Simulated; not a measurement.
## Eigenvalues along a path: SbAs (flat honeycomb layer)

```
CELL_PARAMETERS angstrom
4.70336 0.00000 0.00000
-2.35168 4.07323 0.00000
0.00000 0.00000 16.00000
ATOMIC_POSITIONS crystal
As 0.33333 0.66667 0.50000
Sb 0.66667 0.33333 0.50000
```

The layer was relaxed from a prototype, whose stability wasn't tested.

Level of theory: DFT with PBE, scalar-relativistic, in the program; a Γ-centred 12×12×1 k mesh, Fermi–Dirac smearing of 0.03 eV, no spin polarisation. LAPW: all electrons, basis error target 1 meV/atom.

Spin–orbit coupling is left out, which matters for the heavy atoms. Where bands touch without spin–orbit coupling, it can open a gap.

Path points, in fractions of the reciprocal vectors: Γ (0.000, 0.000, 0.000), M (0.500, 0.000, 0.000), K (0.333, 0.333, 0.000). Levels in eV from the Fermi level; bands 19 to 26, counted from the lowest band of the run. The gap is zero.

```
# k(1/Å) point b19 b20 b21 b22 b23 b24 b25 b26
0.000 Γ -11.94 -5.66 -2.64 -2.64 -2.55 1.76 1.76 2.46
0.110 - -11.91 -5.89 -2.69 -2.51 -2.43 1.73 1.89 2.35
0.220 - -11.80 -6.41 -2.85 -2.40 -1.99 1.74 2.05 2.28
0.331 - -11.63 -7.04 -3.04 -2.22 -1.56 1.63 1.92 2.86
0.441 - -11.40 -7.68 -3.23 -1.98 -1.31 1.15 2.39 3.56
0.551 - -11.15 -8.24 -3.38 -1.69 -1.21 0.67 3.08 4.30
0.661 - -10.91 -8.67 -3.48 -1.42 -1.19 0.26 3.82 4.95
0.771 M -10.81 -8.84 -3.51 -1.28 -1.19 0.08 4.20 5.24
0.835 - -10.80 -8.85 -3.57 -1.27 -1.08 0.07 4.04 5.33
0.899 - -10.76 -8.89 -3.73 -1.23 -0.77 0.03 3.69 5.46
0.962 - -10.71 -8.95 -3.91 -1.16 -0.35 -0.04 3.29 5.24
1.026 - -10.65 -9.03 -4.07 -1.07 -0.13 0.15 2.88 5.04
1.089 - -10.58 -9.11 -4.20 -0.96 -0.25 0.66 2.47 4.88
1.153 - -10.52 -9.19 -4.28 -0.83 -0.38 1.15 2.08 4.79
1.217 K -10.49 -9.22 -4.30 -0.75 -0.47 1.44 1.84 4.76
1.344 - -10.62 -9.06 -4.21 -1.03 -0.17 0.85 2.16 4.87
1.471 - -10.91 -8.63 -3.97 -1.42 0.16 0.31 2.11 4.97
1.598 - -11.24 -8.03 -3.64 -1.80 -0.50 0.85 1.91 4.39
1.725 - -11.53 -7.34 -3.27 -2.11 -1.14 1.42 1.75 3.38
1.853 - -11.75 -6.60 -2.94 -2.35 -1.79 1.69 1.93 2.50
1.980 - -11.89 -5.95 -2.72 -2.50 -2.37 1.72 1.94 2.32
2.107 Γ -11.94 -5.66 -2.64 -2.64 -2.55 1.76 1.76 2.46
```

The run behind this (2 atoms in its input) needed 71 s (wall time) on one thread of Intel Xeon 6975P-C (Granite Rapids), with a peak memory of 0.95 GiB. The command was `dft run input.yaml --threads 1 --pin off --max-ram 3584MiB --backend cpu --events-out ev --progress --plain --runs-dir out`. The host was shared, so the time is rough. The program was a development build.
